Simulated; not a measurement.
Method: DFT PBE, scalar-relativistic, plane waves, PAW. Settings: cutoff 420 eV, Γ-centred meshes spaced at most about 0.3 Å⁻¹, and about 0.25 Å⁻¹ or finer for metals (2π included), Gaussian smearing. No spin polarisation.

Each guess is relaxed in cell and atoms at zero pressure, on a coarse mesh first where it starts far from rest and then on a converged one. The steps can't lower the symmetry of the start, but it can rise. Energies are static (0 K, no zero-point motion).

Two unrelaxed guesses for ReS₃:

A. (collinear spin from parallel moments)

```
Re S
1.0
     3.15973    0.00000    0.00000
     0.00000    3.15973    0.00000
     0.00000    0.00000    8.54458
Re S
1 3
Direct
  0.00000 0.00000 0.00000
  0.00000 0.00000 0.50000
  0.50000 0.50000 0.22612
  0.50000 0.50000 0.77388
```

B. (collinear spin from parallel moments)

```
Re S
1.0
    -2.24308    2.24308    4.41857
     2.24308   -2.24308    4.41857
     2.24308    2.24308   -4.41857
Re S
1 3
Direct
  0.00000 0.00000 0.00000
  0.75000 0.25000 0.50000
  0.25000 0.75000 0.50000
  0.50000 0.50000 0.00000
```

Question: Do they relax into the same structure? If not, which is lower?

Answer: No. A ends lower, by 0.54 eV/atom. A: P4/mmm at 21.3 Å³/atom → P4/mmm at 19.2 Å³/atom; B: I4/mmm at 22.2 Å³/atom → I4/mmm at 14.1 Å³/atom. Counting S atoms around Re (those within 1.25 times the shortest such distance or 1.15 times the sum of covalent radii; a plus sign parts nearer from farther groups), the end of A has Re 8 and the end of B has Re 8+4. End of A. Conventional cell: a = 2.839 Å, c = 9.504 Å. Re is surrounded by 8 S at 2.50 Å and 4 Re at 2.84 Å; around S on a site of symmetry 4/mmm lie 4 S at 2.84 Å; S on a site of symmetry 4mm is surrounded by 4 Re at 2.50 Å and 5 S at 2.84–2.98 Å. End of B. Conventional cell: a = 4.125 Å, c = 6.625 Å. Re is surrounded by 8 S at 2.65 Å, 4 S at 2.92 Å and 2 S at 3.31 Å; around S on a site of symmetry -4m2 lie 4 Re at 2.65 Å, 4 S at 2.65 Å, 4 S at 2.92 Å and 2 S at 3.31 Å; S on a site of symmetry 4/mmm is surrounded by 8 S at 2.65 Å, 4 Re at 2.92 Å and 2 Re at 3.31 Å.

Cells without such a test can be saddle points. Shaken at random and relaxed again, the end of A came back. Neither end is the lowest form computed: that has space group P6_3/mmc (No. 194) and lies 0.35 eV/atom below the better end. Even the lowest of the cells shown lies +0.24 eV/atom against the elements. Weakly bound directions are ill-defined at this level, which has no dispersion term (P4/mmm), and this can change margins and order among such cells. These runs have no spin–orbit coupling, which can matter for Re. In P4/mmm, I4/mmm an odd number of electrons in the primitive cell allows no gap without spin; a larger cell or a magnetic state could open one. Some types were kept out of the candidates beforehand, so the set may lack a known form.
